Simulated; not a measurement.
All numbers below come from an electronic-structure code, DFT PBE, scalar-relativistic, plane waves, PAW. All cells share a 420 eV cutoff and Γ-centred k meshes spaced at most about 0.3 Å⁻¹ (about 0.25 or finer for metals, 2π included). Cells run with spin keep no moment; the others have no spin polarisation.

These are static total energies at zero pressure.

Question: Which of these relaxed structures of Ta₂TiN₃ is the lowest in energy?
A.

Space group P-62m (No. 189). a = 5.081 Å, b = 5.081 Å, c = 2.839 Å, α = 90.00°, β = 90.00°, γ = 120.00°
```
atom  site  symmetry       x       y       z
  Ti    1b      -62m  0.0000  0.0000  0.5000
  Ta    2d      -6.. 0.3333  0.6667  0.5000
   N    3f       m2m  0.3338  0.3338  0.0000
```

B.

Space group P-6m2 (No. 187). a = 2.940 Å, b = 2.940 Å, c = 8.484 Å, α = 90.00°, β = 90.00°, γ = 120.00°
| atom | site | symmetry | x | y | z |
| --- | --- | --- | --- | --- | --- |
| Ti | 1a | -6m2 | 0.0000 | 0.0000 | 0.0000 |
| Ta | 2g | 3m. | 0.0000 | 0.0000 | 0.3288 |
| N | 2i | 3m. | 0.6667 | 0.3333 | 0.8364 |
| N | 1f | -6m2 | 0.6667 | 0.3333 | 0.5000 |

C.

Space group P-62m (No. 189). a = 5.179 Å, b = 5.179 Å, c = 2.914 Å, α = 90.00°, β = 90.00°, γ = 120.00°
```
atom  site  symmetry       x       y       z
  Ti    1a      -62m  0.0000  0.0000  0.0000
  Ta    2d      -6.. 0.3333  0.6667  0.5000
   N    3f       m2m  0.3848  0.0000  0.0000
```

Answer: C. The next of these, B, lies 34 meV/atom higher. Counting N atoms around Ta and Ti (those within 1.25 times the shortest such distance or 1.15 times the sum of covalent radii): C has Ta 6, Ti 3; B has Ta 6, Ti 6; A has Ta 6, Ti 6. All come from invented guesses.

For metals, differences of a few meV/atom aren't resolved. These runs have no spin–orbit coupling, which can matter for Ta. Cells relaxed within their symmetry can be saddle points. Some types were kept out of the candidates beforehand, so the set may lack a known form.
